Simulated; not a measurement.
# Phonon dispersion of SiO2

Level of theory: DFT PBE, scalar-relativistic, plane waves, PAW. Plane waves to 420 eV; Γ-centred k mesh 6×6×4; fixed occupations. No spin polarisation. Phonons by linear response, acoustic sum rule imposed.

Relaxed structure:
```xyz
9
Lattice="4.3498 -2.5120 0.0095 4.3498 2.5120 0.0095 -0.0130 0.0000 5.5110" Properties=species:S:1:pos:R:3 pbc="T T T"
Si    4.3433   -0.1135    2.7650
Si    2.2649    1.3161    4.5975
Si    6.4217    1.3161    0.9325
O     3.6476    0.8323    3.8930
O     5.4518   -1.0672    3.4748
O     3.2348   -1.0672    2.0552
O     5.0390    0.8323    1.6370
O     1.8026    0.2416    0.2136
O     6.8840    0.2416    5.3165
```

The cell was found from a structure generator's guess, not taken from experiment. The q mesh is coarse, so values between its points are rough.

Force constants from linear response on a 2×2×1 q mesh.

**Question.** Is the structure dynamically stable on the q mesh?

**Answer.** Yes, on this mesh: no mode is imaginary. Between the mesh points the interpolation dips to 41i cm⁻¹.

**Question.** Give the frequencies (cm⁻¹) at the zone-boundary points of high symmetry (interpolated where a point lies off the q mesh).

**Answer.**
| point | q | frequencies |
| --- | --- | --- |
| C | -0.333 0.333 0.000 | 86 131 131 190 190 223 256 262 263 348 369 370 371 438 438 531 532 723 754 762 762 1032 1041 1041 1148 1148 1148 |
| C2 | -0.667 -0.333 0.000 | 86 131 131 190 190 223 256 262 263 348 369 370 371 438 438 531 532 723 754 762 762 1032 1041 1041 1148 1148 1148 |
| Y2 | -0.500 -0.500 0.000 | 62 96 143 143 176 227 260 293 298 312 344 396 409 420 445 463 612 672 754 772 775 1025 1039 1044 1129 1148 1171 |
| M2 | -0.500 -0.500 0.500 | 34i 46 114 129 193 218 232 288 289 310 342 388 396 434 444 499 586 683 756 776 833 1036 1042 1044 1115 1137 1154 |
| D | -0.667 -0.333 0.500 | 42 43 78 184 184 190 264 286 286 317 334 334 431 431 440 543 599 599 801 801 809 1042 1042 1043 1099 1148 1148 |
| D2 | -0.333 0.333 0.500 | 42 43 78 184 184 190 264 286 286 317 334 334 431 431 440 543 599 599 801 801 809 1042 1042 1043 1099 1148 1148 |
| A | 0.000 0.000 0.500 | 27i 81 81 150 150 165 224 224 226 370 380 412 412 457 457 538 538 745 746 750 751 1020 1043 1043 1106 1175 1175 |
| L2 | -0.500 0.000 0.500 | 34i 46 114 129 193 218 232 288 289 310 342 388 396 434 444 499 586 683 757 776 833 1036 1042 1044 1115 1138 1154 |
| V2 | -0.500 0.000 0.000 | 62 97 143 143 176 227 260 293 298 312 344 396 409 420 446 463 612 672 754 772 775 1025 1039 1044 1129 1148 1171 |

Timing: a run of the PBE phonon calculation behind this needed 25 min (wall time) on one thread of Intel Xeon Platinum 8223CL (Skylake/Cascade Lake), with a peak memory of 1.4 GiB. Launch command: `dft run input.yaml --threads 1 --pin off --max-ram 2560MiB --backend cpu --events-out ev --progress --plain --runs-dir out`. The host was shared with other jobs. The program was a development build.
